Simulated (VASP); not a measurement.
# TiSe (F-43m) in VASP: a series of runs

One crystal, TiSe, is run at these levels: PBE+U, LDA; tasks: single point, elastic constants.

All numbers are computed with VASP 6.6.1; they aren't measurements. Logs are shortened: lines on timing, memory, paths and dates and some standing lists are left out, and cuts for length are marked.

### Step 1. The crystal as given

It takes space group F-43m (No. 216, cubic). Conventional cell: a = 6.206 Å, b = 6.206 Å, c = 6.206 Å, α = 90.00°, β = 90.00°, γ = 90.00°. Around Ti (site symmetry -43m) lie 4 Se at 2.69 Å. Se (site symmetry -43m) is surrounded by 4 Ti at 2.69 Å.

The cell comes from a database or a generator and needn't be the stable form of this composition.

### Step 2. Single point, PBE+U, collinear spin, ferromagnetic start

INCAR

```
SYSTEM = TiSe
  PREC = Accurate
  ENCUT = 520
  EDIFF = 1E-6
  ISMEAR = 0
  SIGMA = 0.05
  LREAL = .False.
  LASPH = .True.
  NELM = 60
  ALGO = Normal
  ISIF = 2
  LWAVE = .False.
  LCHARG = .True.
  ISPIN = 2
  MAGMOM = 1 0
  LORBIT = 11
  NUPDOWN = 1
  LMAXMIX = 4
  LDAU = .True.
  LDAUTYPE = 2
  LDAUL = 2 -1
  LDAUU = 8 0
  LDAUJ = 0 0
  LDAUPRINT = 1
  GGA = PE
  LELF = .True.
  LVHAR = .True.
  NBANDS = 20
```

KPOINTS

```
regular mesh
0
Gamma
  5 5 5
  0 0 0
```

POSCAR

```
TiSe
1.0
    0.0000000000      3.1030036500      3.1030036500
    3.1030036500      0.0000000000      3.1030036500
    3.1030036500      3.1030036500      0.0000000000
Ti Se
1 1
Direct
    0.0000000000      0.0000000000      0.0000000000
    0.2500000000      0.2500000000      0.2500000000
```

Potentials or basis: VASP PAW PBE potentials, release 64 (Ti_sv, Se).

Command:

```console
$ cat potpaw_PBE.64/Ti_sv/POTCAR potpaw_PBE.64/Se/POTCAR > POTCAR
$ mpirun -np 1 vasp_std > vasp.out
```

OUTCAR:

```text
SYSTEM = TiSe
   PREC = Accurate
   ENCUT = 520
   EDIFF = 1E-6
   ISMEAR = 0
   LREAL = .False.
   LASPH = .True.
   NELM = 60
   ISIF = 2
   ISPIN = 2
   LORBIT = 11
   NUPDOWN = 1
   GGA = PE

 ion  position               nearest neighbor table
   1  0.000  0.000  0.000-   2 2.69   2 2.69   2 2.69   2 2.69
   2  0.250  0.250  0.250-   1 2.69   1 2.69   1 2.69   1 2.69

  LATTYP: Found a face centered cubic cell.
 ALAT       =     6.2060073000

  Lattice vectors:

 A1 = (   0.0000000000,   3.1030036500,   3.1030036500)
 A2 = (   3.1030036500,   0.0000000000,   3.1030036500)
 A3 = (   3.1030036500,   3.1030036500,   0.0000000000)

Analysis of symmetry for initial positions (statically):
=====================================================================
 Subroutine PRICEL returns:
 Original cell was already a primitive cell.

 Routine SETGRP: Setting up the symmetry group for a
 face centered cubic supercell.

 Subroutine GETGRP returns: Found 24 space group operations
 (whereof 24 operations were pure point group operations)
 out of a pool of 48 trial point group operations.

The static configuration has the point symmetry T_d .

Analysis of symmetry for dynamics (positions and initial velocities):
=====================================================================
 Subroutine PRICEL returns:
 Original cell was already a primitive cell.

 Routine SETGRP: Setting up the symmetry group for a
 face centered cubic supercell.

 Subroutine GETGRP returns: Found 24 space group operations
 (whereof 24 operations were pure point group operations)
 out of a pool of 48 trial point group operations.

The dynamic configuration has the point symmetry T_d .

Analysis of structural, dynamic, and magnetic symmetry:
=====================================================================
 Subroutine PRICEL returns:
 Original cell was already a primitive cell.

 Routine SETGRP: Setting up the symmetry group for a
 face centered cubic supercell.

 Subroutine GETGRP returns: Found 24 space group operations
 (whereof 24 operations were pure point group operations)
 out of a pool of 48 trial point group operations.

The overall configuration has the point symmetry T_d .

 Subroutine INISYM returns: Found 24 space group operations
 (whereof 24 operations are pure point group operations),
 and found     1 'primitive' translations

----------------------------------------------------------------------------------------

                                     Primitive cell

  volume of cell :      59.7554

  direct lattice vectors                    reciprocal lattice vectors
     0.000000000  3.103003650  3.103003650    -0.161134197  0.161134197  0.161134197
     3.103003650  0.000000000  3.103003650     0.161134197 -0.161134197  0.161134197
     3.103003650  3.103003650  0.000000000     0.161134197  0.161134197 -0.161134197

  length of vectors
     4.388309846  4.388309846  4.388309846     0.279092615  0.279092615  0.279092615

  position of ions in fractional coordinates (direct lattice)
     0.000000000  0.000000000  0.000000000
     0.250000000  0.250000000  0.250000000

  ion indices of the primitive-cell ions
   primitive index   ion index
                 1           1
                 2           2

----------------------------------------------------------------------------------------

 KPOINTS: regular mesh

Automatic generation of k-mesh.
 Grid dimensions read from file:
 generate k-points for:    5    5    5

 Generating k-lattice:

[... 54 lines left out ...]
   POTIM  = 0.5000    time-step for ionic-motion
   TEBEG  =    0.0;   TEEND  =   0.0 temperature during run
   PSTRESS=    0.0 pullay stress
   NELECT =      18.0000    total number of electrons
   NUPDOWN=       1.0000    fix difference up-down
   EMIN   =  10.00;   EMAX   =-10.00  energy-range for DOS
   EFERMI =   0.00;   METHOD = LEGACY
   ISMEAR =     0;   SIGMA  =   0.05  broadening in eV -4-tet -1-fermi 0-gaus
   EFERMI_NEDOS =   21; number of points for ismear=-14 and -15
   IALGO  =     38    algorithm
   IMIX   =      4    mixing-type and parameters
     AMIX     =   0.40;   BMIX     =  1.00
     AMIX_MAG =   1.60;   BMIX_MAG =  1.00
  volume/ion in A,a.u.               =      29.88       201.62
  Fermi-wavevector in a.u.,A,eV,Ry     =   1.097421  2.073826 16.385952  1.204333
  Thomas-Fermi vector in A             =   2.233781
   LORBIT       =     11    0 simple, 1 ext, 2 COOP (PROOUT), +10 PAW based schemes
 LDA+U is selected, type is set to LDAUTYPE =  2
   angular momentum for each species LDAUL =     2   -1
   U (eV)           for each species LDAUU =   8.0  0.0
   J (eV)           for each species LDAUJ =   0.0  0.0
   GGA     = PE    functional components
   LHFCALC =     F    Hartree Fock is set to
   AEXX    =    0.0000 exact exchange contribution
   IVDW    =     0    specifies the selected vdW correction
   LEPSILON=     F    determine dielectric tensor
   LRPA    =     F    only Hartree local field effects (RPA)
 spin polarized calculation
 Gauss-broadening in eV      SIGMA  =   0.05
  energy-cutoff  :      520.00
  volume of cell :       59.76
 maximum number of plane-waves:      1639
 NGX is ok and might be reduce to    36
   NGX = 17   NGY = 17   NGZ = 17

atom =   1  type =  1  l = 2

 onsite density matrix

spin component  1

  0.0392 -0.0000  0.0000  0.0000  0.0000
 -0.0000  0.0392  0.0000 -0.0000  0.0000
  0.0000  0.0000  0.7090 -0.0000  0.0000
  0.0000 -0.0000 -0.0000  0.0392  0.0000
  0.0000  0.0000  0.0000  0.0000  0.7090

spin component  2

  0.0759 -0.0000  0.0000  0.0000 -0.0000
 -0.0000  0.0759 -0.0000 -0.0000  0.0000
  0.0000 -0.0000  0.0105 -0.0000 -0.0000
  0.0000 -0.0000 -0.0000  0.0759  0.0000
 -0.0000  0.0000 -0.0000  0.0000  0.0105

 occupancies and eigenvectors

  o =  0.0105  v =  0.0000  0.0000  0.0000  0.0000  0.0000  0.0000 -0.0000 -1.0000  0.0000  0.0053      0.0000  0.0000  0.0000  0.0000  0.0000  0.0000  0.0000  0.0000  0.0000  0.0000
  o =  0.0105  v =  0.0000  0.0000  0.0000  0.0000  0.0000  0.0000 -0.0000  0.0053 -0.0000  1.0000      0.0000  0.0000  0.0000  0.0000  0.0000  0.0000  0.0000  0.0000  0.0000  0.0000
  o =  0.0392  v =  1.0000  0.0000  0.0000  0.0000  0.0000  0.0000  0.0000  0.0000  0.0000  0.0000      0.0000  0.0000  0.0000  0.0000  0.0000  0.0000  0.0000  0.0000  0.0000  0.0000
  o =  0.0392  v =  0.0000 -0.9836  0.0000 -0.1803  0.0000  0.0000  0.0000  0.0000  0.0000  0.0000      0.0000  0.0000  0.0000  0.0000  0.0000  0.0000  0.0000  0.0000  0.0000  0.0000
  o =  0.0392  v =  0.0000 -0.1803  0.0000  0.9836 -0.0000  0.0000  0.0000  0.0000  0.0000  0.0000      0.0000  0.0000  0.0000  0.0000  0.0000  0.0000  0.0000  0.0000  0.0000  0.0000
  o =  0.0759  v =  0.0000  0.0000  0.0000  0.0000  0.0000  0.0000  0.9956  0.0000 -0.0934  0.0000      0.0000  0.0000  0.0000  0.0000  0.0000  0.0000  0.0000  0.0000  0.0000  0.0000
  o =  0.0759  v =  0.0000  0.0000  0.0000  0.0000  0.0000  1.0000  0.0000  0.0000  0.0000  0.0000      0.0000  0.0000  0.0000  0.0000  0.0000  0.0000  0.0000  0.0000  0.0000  0.0000
  o =  0.0759  v =  0.0000  0.0000  0.0000  0.0000  0.0000  0.0000  0.0934 -0.0000  0.9956  0.0000      0.0000  0.0000  0.0000  0.0000  0.0000  0.0000  0.0000  0.0000  0.0000  0.0000
  o =  0.7090  v =  0.0000  0.0000 -0.4289  0.0000  0.9034  0.0000  0.0000  0.0000  0.0000  0.0000      0.0000  0.0000  0.0000  0.0000  0.0000  0.0000  0.0000  0.0000  0.0000  0.0000
  o =  0.7090  v =  0.0000 -0.0000 -0.9034 -0.0000 -0.4289  0.0000  0.0000  0.0000  0.0000  0.0000      0.0000  0.0000  0.0000  0.0000  0.0000  0.0000  0.0000  0.0000  0.0000  0.0000

 number of electron      18.0000001 magnetization       1.0000001

 Free energy of the ion-electron system (eV)
  ---------------------------------------------------
  ext. energy  EPLUGINS =         0.00000000
  ---------------------------------------------------
  free energy    TOTEN  =        -8.04290531 eV

  energy without entropy =       -8.03014596  energy(sigma->0) =       -8.03652563

 E-fermi :   5.1128     XC(G=0):  -8.5388

 val. band max:        5.0591922175   @ k =   0.2000   0.0000   0.0000
 cond. band min:       1.7732543015   @ k =  -0.4000   0.2000   0.0000
 fundamental gap:     -3.2859379160
 Fermi energy:         1.7633790887

 spin component 1

 k-point     1 :       0.0000    0.0000    0.0000
  band No.  band energies     occupation
      1     -55.2548      1.00000
      2     -31.4957      1.00000
      3     -31.4957      1.00000
      4     -31.4956      1.00000
      5      -9.8754      1.00000
      6       0.7933      1.00000
[... 206 lines left out ...]
      6      -0.8721      1.00000
[... 12 lines left out ...]
     19      14.1916      0.00000
     20      15.7014      0.00000
 Fermi energy:         5.1128418133

 spin component 2

 k-point     1 :       0.0000    0.0000    0.0000
  band No.  band energies     occupation
      1     -54.0055      1.00000
      2     -30.2556      1.00000
      3     -30.2556      1.00000
      4     -30.2556      1.00000
      5      -9.9975      1.00000
      6       0.6780      1.00000
[... 219 lines left out ...]
     19      14.6330      0.00000
     20      15.5036      0.00000

------------------------ aborting loop because EDIFF is reached ----------------------------------------

  FORCE on cell =-STRESS in cart. coord.  units (eV):
  Direction    XX          YY          ZZ          XY          YZ          ZX
  --------------------------------------------------------------------------------------
  -------------------------------------------------------------------------------------
  Total       -0.1465975     -0.1465975     -0.1465975     -0.0000000     -0.0000000     -0.0000000
  in kB       -3.9306138     -3.9306138     -3.9306138     -0.0000000     -0.0000000     -0.0000000
  external PRESSURE =      -3.9306138 kB  Pullay stress =       0.0000000 kB

 VOLUME and BASIS-vectors are now :
 -----------------------------------------------------------------------------
  energy-cutoff  :      520.00
  volume of cell :       59.76
      direct lattice vectors                 reciprocal lattice vectors
     0.000000000  3.103003650  3.103003650    -0.161134197  0.161134197  0.161134197
     3.103003650  0.000000000  3.103003650     0.161134197 -0.161134197  0.161134197
     3.103003650  3.103003650  0.000000000     0.161134197  0.161134197 -0.161134197

 POSITION                                       TOTAL-FORCE (eV/Angst)
 -----------------------------------------------------------------------------------
      0.00000      0.00000      0.00000         0.000000      0.000000     -0.000000
      1.55150      1.55150      1.55150        -0.000000     -0.000000      0.000000
 -----------------------------------------------------------------------------------
    total drift:                                0.000000      0.000000      0.000000

  FREE ENERGIE OF THE ION-ELECTRON SYSTEM (eV)
  ---------------------------------------------------
  free  energy   TOTEN  =        -8.0429053076 eV

  energy  without entropy=       -8.0301459550  energy(sigma->0) =       -8.03652563

 total charge

# of ion       s       p       d       tot
------------------------------------------
    1        2.149   6.053   1.771   9.973
    2        1.438   2.456   0.022   3.916
--------------------------------------------------
tot          3.588   8.509   1.793  13.889

 magnetization (x)

# of ion       s       p       d       tot
------------------------------------------
    1        0.008  -0.005   1.281   1.284
    2       -0.012  -0.099  -0.004  -0.116
--------------------------------------------------
tot         -0.005  -0.104   1.277   1.168
```

Wall time 58 s (1 thread of AMD EPYC 7R13 (Zen 3), shared host); peak memory 0.21 GiB.

What came out:

| Property | Result |
| --- | --- |
| Free energy | -8.0429 eV |
| Pressure | -0.4 GPa |
| Net moment | 1.00 μB per cell |
| Site moments | Ti +1.28; Se -0.12 μB |
| Valence electrons inside the program's atomic spheres | Ti 9.97; Se 3.92 |

Eigenvalues of the final occupation matrices:
```tsv
site	spin	trace	eigenvalues
site 1 d	1	1.54	0.04 0.04 0.04 0.71 0.71
site 1 d	2	0.25	0.01 0.01 0.08 0.08 0.08
```

Caveat: the total moment is fixed, so each spin has its own Fermi level.

### Step 3. Elastic constants, LDA

POSCAR is that of step 2.

INCAR.step1

```
SYSTEM = TiSe
  PREC = Accurate
  ENCUT = 600
  EDIFF = 1E-8
  ISMEAR = 0
  SIGMA = 0.02
  LREAL = .FALSE.
  LASPH = .TRUE.
  NELM = 100
  ALGO = Normal
  ISIF = 3
  LWAVE = .FALSE.
  LCHARG = .FALSE.
  IBRION = 2
  NSW = 40
  EDIFFG = -0.002
```

INCAR.step2

```
SYSTEM = TiSe
  PREC = Accurate
  ENCUT = 600
  EDIFF = 1E-8
  ISMEAR = 0
  SIGMA = 0.02
  LREAL = .FALSE.
  LASPH = .TRUE.
  NELM = 100
  ALGO = Normal
  ISIF = 3
  LWAVE = .FALSE.
  LCHARG = .FALSE.
  IBRION = 6
  NFREE = 2
  POTIM = 0.015
  NSW = 1
```

KPOINTS

```
regular mesh
0
G
  6 6 6
  0 0 0
```

Potentials or basis: VASP PAW LDA potentials, release 64 (Ti_sv, Se).

Command:

```console
$ cat potpaw_LDA.64/Ti_sv/POTCAR potpaw_LDA.64/Se/POTCAR > POTCAR
$ cp INCAR.step1 INCAR
$ mpirun -np 1 vasp_std > vasp.out
$ cp CONTCAR POSCAR
$ cp INCAR.step2 INCAR
$ mpirun -np 1 vasp_std > vasp.out
```

It took 11 min on 1 thread of Intel Xeon Platinum 8175M at 2.50GHz (Skylake/Cascade Lake), shared host; peak memory 0.22 GiB.

It converged, with:

- Relaxed volume: 22.27 Å³/atom
- Relaxed cell: a = 3.979 Å, b = 3.979 Å, c = 3.979 Å, α = 60.00°, β = 60.00°, γ = 60.00°
- Space group after relaxing (to 0.05 Å): F-43m (No. 216)
- Elastic constants C11, C12, C44: 78, 88, -12 GPa
- Voigt bulk modulus: 85 GPa
- Highest phonon frequency at Γ, LO-TO splitting left out: 295 cm⁻¹

The path:
| step | energy change (eV) | largest force (eV/Å) | pressure (GPa) | volume (Å³) |
| --- | --- | --- | --- | --- |
| 1 | 0.0000 | 0.0000 | -13.25 | 59.76 |
| 2 | -0.7256 | 0.0000 | 8.78 | 40.83 |
| 3 | -0.8200 | 0.0000 | 0.03 | 44.52 |
| 4 | -0.8196 | 0.0000 | -0.49 | 44.79 |
| 5 | -0.8196 | 0.0000 | -0.47 | 44.78 |
| 6 | -0.8197 | 0.0000 | -0.40 | 44.74 |
| 7 | -0.8197 | 0.0000 | -0.40 | 44.74 |
| 8 | -0.8197 | 0.0000 | -0.40 | 44.74 |
| 9 | -0.8198 | 0.0000 | -0.39 | 44.74 |
| 10 | -0.8198 | 0.0000 | -0.38 | 44.73 |
| 11 | -0.8198 | 0.0000 | -0.35 | 44.72 |
| 12 | -0.8199 | 0.0000 | -0.29 | 44.69 |
| 13 | -0.8200 | 0.0000 | -0.18 | 44.63 |
| 14 | -0.8200 | 0.0000 | 0.05 | 44.50 |
| 15 | -0.8200 | 0.0000 | 0.00 | 44.53 |

Final structure:
```
CELL_PARAMETERS angstrom
0.00000 2.81327 2.81327
2.81327 0.00000 2.81327
2.81327 2.81327 0.00000
ATOMIC_POSITIONS crystal
Ti 0.00000 0.00000 0.00000
Se 0.25000 0.25000 0.25000
```

Phonon frequencies in cm⁻¹ (negative: imaginary):
| q point | frequencies |
| --- | --- |
| (0.000, 0.000, 0.000) | 0 0 0 295 295 295 |

Elastic tensor in Voigt notation (GPa, in the Cartesian axes of the cell as first typed):
```
 78  88  88   0   0   0
 88  78  88   0   0   0
 88  88  78   0   0   0
  0   0   0 -12   0   0
  0   0   0   0 -12   0
  0   0   0   0   0 -12
```

Clamped-ion elastic tensor (GPa):
```
78 88 88  0  0  0
88 78 88  0  0  0
88 88 78  0  0  0
 0  0  0 62  0  0
 0  0  0  0 62  0
 0  0  0  0  0 62
```

Caveat: the volume moved by over 15 % at a fixed basis, so the end points are rough; the elastic tensor has a negative eigenvalue, so either the cell is unstable as it stands or the mesh is too thin.
